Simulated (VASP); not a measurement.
A run of VASP 6.6.1:

File POSCAR:

```
ZrS2
1.0
    4.2754000000      0.0000000000      0.0000000000
   -2.1377000000      3.7026100000      0.0000000000
    0.0000000000      0.0000000000      3.6090000000
Zr S
1 2
Direct
    0.6666700000      0.3333300000      0.5000000000
    0.0000000000      0.0000000000      0.5000000000
    0.3333300000      0.6666700000      0.0000000000
```

The input INCAR.step1:

```
PREC     = Accurate       # precision mode
ENCUT    = 520            # plane-wave cutoff, eV
EDIFF    = 1E-6           # SCF threshold, eV
ISMEAR   = -1             # smearing method
SIGMA    = 0.05           # smearing width, eV
LREAL    = False          # projectors in reciprocal space
LASPH    = True           # aspherical terms in the spheres
NELM     = 100            # most SCF steps
ALGO     = Normal         # electronic algorithm
ISIF     = 2              # what is computed and relaxed
LWAVE    = False          # write WAVECAR
LCHARG   = True           # write CHGCAR
LNONCOLLINEAR= True           # non-collinear magnetism
MAGMOM   = 0 0 0 0 0 0 0 0 0 # initial moments
LORBIT   = 11             # projections on sites
LSORBIT  = True           # spin-orbit coupling
GGA_COMPAT= False        
LMAXMIX  = 4              # l up to which the mixer works
GGA      = PS             # functional
NBANDS   = 37             # bands
```

The input KPOINTS.step1:

```
regular mesh
0
Gamma
  5 5 5
```

The input INCAR.step2:

```
PREC     = Accurate       # precision mode
ENCUT    = 520            # plane-wave cutoff, eV
EDIFF    = 1E-6           # SCF threshold, eV
ISMEAR   = 0              # smearing method
SIGMA    = 0.05           # smearing width, eV
LREAL    = False          # projectors in reciprocal space
LASPH    = True           # aspherical terms in the spheres
NELM     = 100            # most SCF steps
ALGO     = Normal         # electronic algorithm
ISIF     = 2              # what is computed and relaxed
LWAVE    = False          # write WAVECAR
LCHARG   = False          # write CHGCAR
LNONCOLLINEAR= True           # non-collinear magnetism
MAGMOM   = 0 0 0 0 0 0 0 0 0 # initial moments
LORBIT   = 11             # projections on sites
LSORBIT  = True           # spin-orbit coupling
GGA_COMPAT= False        
LMAXMIX  = 4              # l up to which the mixer works
GGA      = PS             # functional
NBANDS   = 37             # bands
ICHARG   = 11             # starting density
```

Contents of KPOINTS.step2:

```
path GMKGALHA,LM,KH
15
line-mode
reciprocal
 0.0000000000  0.0000000000  0.0000000000  G
 0.5000000000  0.0000000000  0.0000000000  M

 0.5000000000  0.0000000000  0.0000000000  M
 0.3333333333  0.3333333333  0.0000000000  K

 0.3333333333  0.3333333333  0.0000000000  K
 0.0000000000  0.0000000000  0.0000000000  G

 0.0000000000  0.0000000000  0.0000000000  G
 0.0000000000  0.0000000000  0.5000000000  A

 0.0000000000  0.0000000000  0.5000000000  A
 0.5000000000  0.0000000000  0.5000000000  L

 0.5000000000  0.0000000000  0.5000000000  L
 0.3333333333  0.3333333333  0.5000000000  H

 0.3333333333  0.3333333333  0.5000000000  H
 0.0000000000  0.0000000000  0.5000000000  A

 0.5000000000  0.0000000000  0.5000000000  L
 0.5000000000  0.0000000000  0.0000000000  M

 0.3333333333  0.3333333333  0.0000000000  K
 0.3333333333  0.3333333333  0.5000000000  H
```

Potentials or basis: VASP PAW PBE potentials, release 64 (Zr_sv, S).

Command:

```console
$ cat potpaw_PBE.64/Zr_sv/POTCAR potpaw_PBE.64/S/POTCAR > POTCAR
$ cp INCAR.step1 INCAR
$ cp KPOINTS.step1 KPOINTS
$ mpirun -np 1 vasp_ncl > vasp.out
$ cp INCAR.step2 INCAR
$ cp KPOINTS.step2 KPOINTS
$ mpirun -np 1 vasp_ncl > vasp.out
```

Hardware: 1 thread of Intel(R) Xeon(R) 6975P-C (Granite Rapids), with other jobs on the host.

**Question.** How long does it take, and how much memory?

**Answer.** Run time: 8 min on 1 thread of Intel(R) Xeon(R) 6975P-C (Granite Rapids), with other jobs on the host, peak memory 0.53 GiB. Counts: scf iterations 8, k points 135.
